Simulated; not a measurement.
# Cell size: Bi started on a Mg site in rocksalt MgO, HSE06

Calculated with an electronic-structure code (density functional theory, PAW, plane waves); no spin–orbit coupling unless a column names it. The same defect in supercells of different size, relaxed with PBEsol, HSE06 on those atoms. Formation energies against the elements, Fermi level at the valence top; assumed dielectric constant 9.8. The cell of about 128 atoms has the shape of the primitive cell, so its k point is another point of the crystal's zone.

```
charge  atoms    k point  without corrections (eV)  monopole (eV)  alignment (eV)  corrected (eV)  moment (μB)               wall time, shared host
    +2     64  (¼, ¼, ¼)                      0.45           0.99            0.45            1.89          1.0                  44 s on NVIDIA H100
    +2    128  (¼, ¼, ¼)                      0.98           0.80            0.43            2.21          1.0                110 s on NVIDIA GB300
    +1     64  (¼, ¼, ¼)                      3.29           0.25            0.23            3.77  0 (no spin)  3.7 min on 8 threads of Neoverse-V2
    +1    128  (¼, ¼, ¼)                      3.44           0.20            0.20            3.84  0 (no spin)                 58 s on NVIDIA GB300
    +1    216  (¼, ¼, ¼)                      3.53           0.16            0.05            3.74  0 (no spin)              3.9 min on NVIDIA GB300
     0     64  (¼, ¼, ¼)                     10.03           0.00            0.00           10.03          1.0                  71 s on NVIDIA H100
     0    128  (¼, ¼, ¼)                      9.83           0.00            0.00            9.83          1.0                110 s on NVIDIA GB300
```

Question: How far do the cells differ, before and after the corrections?

Answer: q = +2: 0.53 eV before, 0.32 eV after; q = +1: 0.24 eV before, 0.10 eV after; q = 0: 0.20 eV. What remains can come from the overlap of the defect's states with their images, strain, the one k point and ends in slightly different structures.
